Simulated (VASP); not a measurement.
# ZrS₂: binding of two layers

ZrS₂, sheet, 6 atoms in the cell. OptB86b-vdW; PAW potentials S, Zr_sv (PBE set).

Vacuum (Å): 14; k-point spacing in the plane (1/Å): 0.3; In-plane mesh in multiples of three: yes; Starting cell: layer relaxed first with the same functional; Shift of the second layer (fractional): 0.6667, 0.3333.

## Input

INCAR:
```
PREC = Accurate
ENCUT = 340
EDIFF = 1E-6
ISMEAR = 0
SIGMA = 0.05
LREAL = False
LASPH = True
ALGO = Normal
NELM = 120
LWAVE = False
LCHARG = False
GGA = MK
LUSE_VDW = True
AGGAC = 0.0
PARAM1 = 0.1234
PARAM2 = 1.0
KPAR = 4
```

KPOINTS:
```
Automatic mesh
0
Gamma
  9 9 1
  0 0 0
```

POSCAR.step1:
```
ZrS2
1.0
    3.6569012373      0.0000000000      0.0000000000
   -1.8284506187      3.1669693706      0.0000000000
    0.0000000000      0.0000000000     16.9150362654
S Zr
2 1
Direct
    1.0000000000      1.0000000000      0.4138329880
    0.3333333334      0.6666666666      0.5861670120
    0.6666666667      0.3333333333      0.4999999887
```

POSCAR.step2:
```
ZrS2
1.0
    3.6569012373      0.0000000000      0.0000000000
   -1.8284506187      3.1669693706      0.0000000000
    0.0000000000      0.0000000000     22.2895011648
S Zr
4 2
Direct
    1.0000000000      1.0000000000      0.3140491996
    0.3333333334      0.6666666666      0.4448298862
    1.6666666667      1.3333333333      0.5551701138
    1.0000000001      0.9999999999      0.6859508004
    0.6666666667      0.3333333333      0.3794395343
    1.3333333334      0.6666666666      0.6205604486
```

POSCAR.step3:
```
ZrS2
1.0
    3.6569012373      0.0000000000      0.0000000000
   -1.8284506187      3.1669693706      0.0000000000
    0.0000000000      0.0000000000     22.5395011645
S Zr
4 2
Direct
    1.0000000000      1.0000000000      0.3105658794
    0.3333333334      0.6666666666      0.4398959938
    1.6666666667      1.3333333333      0.5601040062
    1.0000000001      0.9999999999      0.6894341206
    0.6666666667      0.3333333333      0.3752309281
    1.3333333334      0.6666666666      0.6247690550
```

POSCAR.step4:
```
ZrS2
1.0
    3.6569012373      0.0000000000      0.0000000000
   -1.8284506187      3.1669693706      0.0000000000
    0.0000000000      0.0000000000     22.7895011641
S Zr
4 2
Direct
    1.0000000000      1.0000000000      0.3071589830
    0.3333333334      0.6666666666      0.4350703507
    1.6666666667      1.3333333333      0.5649296493
    1.0000000001      0.9999999999      0.6928410170
    0.6666666667      0.3333333333      0.3711146585
    1.3333333334      0.6666666666      0.6288853247
```

POSCAR.step5:
```
ZrS2
1.0
    3.6569012373      0.0000000000      0.0000000000
   -1.8284506187      3.1669693706      0.0000000000
    0.0000000000      0.0000000000     23.0395011656
S Zr
4 2
Direct
    1.0000000000      1.0000000000      0.3038260225
    0.3333333334      0.6666666666      0.4303494331
    1.6666666667      1.3333333333      0.5696505669
    1.0000000001      0.9999999999      0.6961739775
    0.6666666667      0.3333333333      0.3670877195
    1.3333333334      0.6666666666      0.6329122639
```

POSCAR.step6:
```
ZrS2
1.0
    3.6569012373      0.0000000000      0.0000000000
   -1.8284506187      3.1669693706      0.0000000000
    0.0000000000      0.0000000000     23.2895011666
S Zr
4 2
Direct
    1.0000000000      1.0000000000      0.3005646171
    0.3333333334      0.6666666666      0.4257298684
    1.6666666667      1.3333333333      0.5742701316
    1.0000000001      0.9999999999      0.6994353829
    0.6666666667      0.3333333333      0.3631472346
    1.3333333334      0.6666666666      0.6368527491
```

POSCAR.step7:
```
ZrS2
1.0
    3.6569012373      0.0000000000      0.0000000000
   -1.8284506187      3.1669693706      0.0000000000
    0.0000000000      0.0000000000     23.6895011635
S Zr
4 2
Direct
    1.0000000000      1.0000000000      0.2954895484
    0.3333333334      0.6666666666      0.4185413697
    1.6666666667      1.3333333333      0.5814586303
    1.0000000001      0.9999999999      0.7045104516
    0.6666666667      0.3333333333      0.3570154510
    1.3333333334      0.6666666666      0.6429845329
```

POSCAR.step8:
```
ZrS2
1.0
    3.6569012373      0.0000000000      0.0000000000
   -1.8284506187      3.1669693706      0.0000000000
    0.0000000000      0.0000000000     24.2895011675
S Zr
4 2
Direct
    1.0000000000      1.0000000000      0.2881903565
    0.3333333334      0.6666666666      0.4082025481
    1.6666666667      1.3333333333      0.5917974519
    1.0000000001      0.9999999999      0.7118096435
    0.6666666667      0.3333333333      0.3481964444
    1.3333333334      0.6666666666      0.6518035399
```

Commands (each step's output is kept before the next begins):
```
cat potpaw_PBE.64/S/POTCAR potpaw_PBE.64/Zr_sv/POTCAR > POTCAR
cp POSCAR.step1 POSCAR
mpirun -np 4 vasp_std > vasp.out
rm WAVECAR CHG
cp POSCAR.step2 POSCAR
mpirun -np 4 vasp_std > vasp.out
rm WAVECAR CHG
cp POSCAR.step3 POSCAR
mpirun -np 4 vasp_std > vasp.out
rm WAVECAR CHG
cp POSCAR.step4 POSCAR
mpirun -np 4 vasp_std > vasp.out
rm WAVECAR CHG
cp POSCAR.step5 POSCAR
mpirun -np 4 vasp_std > vasp.out
rm WAVECAR CHG
cp POSCAR.step6 POSCAR
mpirun -np 4 vasp_std > vasp.out
rm WAVECAR CHG
cp POSCAR.step7 POSCAR
mpirun -np 4 vasp_std > vasp.out
rm WAVECAR CHG
cp POSCAR.step8 POSCAR
mpirun -np 4 vasp_std > vasp.out
```

## Result

- Binding energy (meV/Å²): -19.9
- Distance between the layers' facing planes (Å): 3.08

Binding curve:

| distance (Å) | energy (eV per cell) |
|---|---|
| 2.46 | -0.0830 |
| 2.71 | -0.1898 |
| 2.96 | -0.2264 |
| 3.21 | -0.2258 |
| 3.46 | -0.2078 |
| 3.86 | -0.1682 |
| 4.46 | -0.1128 |

VASP 6.6.1 took 1364 s on 4 cores (AMD EPYC 7R13 (Zen 3)), a shared host.
